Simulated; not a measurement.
All cells: G0W0@PBE, plasmon-pole screening, hard PAW set made for 700 eV; response cutoff 200 eV, empty bands to 200 eV, primitive cells on a 4×4×4 mesh, the pole fitted at a frequency of each cell's own, no spin-orbit coupling. Band edges are those of the mesh. The mesh is coarse, the sums aren't at the basis limit and many cells are compressed or hypothetical, so the values aren't those of the ambient crystals.

(1) Order these cells by the electronic dielectric constant on this mesh, smallest first.
A.
```
CELL_PARAMETERS angstrom
0.00000 2.48160 2.48160
2.48160 0.00000 2.48160
2.48160 2.48160 0.00000
ATOMIC_POSITIONS crystal
Na 0.00000 0.00000 0.00000
Cl 0.50000 0.50000 0.50000
```
B.
```xyz
2
Lattice="0.0000 3.2600 3.2600 3.2600 0.0000 3.2600 3.2600 3.2600 0.0000" Properties=species:S:1:pos:R:3 pbc="T T T"
K     0.0000    0.0000    0.0000
Br    3.2600    3.2600    3.2600
```
C.
```
Ca S
1.0
     0.00000    2.74543    2.74543
     2.74543    0.00000    2.74543
     2.74543    2.74543    0.00000
Ca S
1 1
Direct
  0.00000 0.00000 0.00000
  0.50000 0.50000 0.50000
```
D.
```xyz
2
Lattice="0.0000 2.0313 2.0313 2.0313 0.0000 2.0313 2.0313 2.0313 0.0000" Properties=species:S:1:pos:R:3 pbc="T T T"
Mg    0.0000    0.0000    0.0000
O     2.0313    2.0313    2.0313
```

Results:

(1) B (2.4), A (2.8), D (3.1), C (5.5).

Model cells at fixed atoms, which needn't be the relaxed known crystals. Coarse meshes can put the dielectric constant off by a tenth and more.
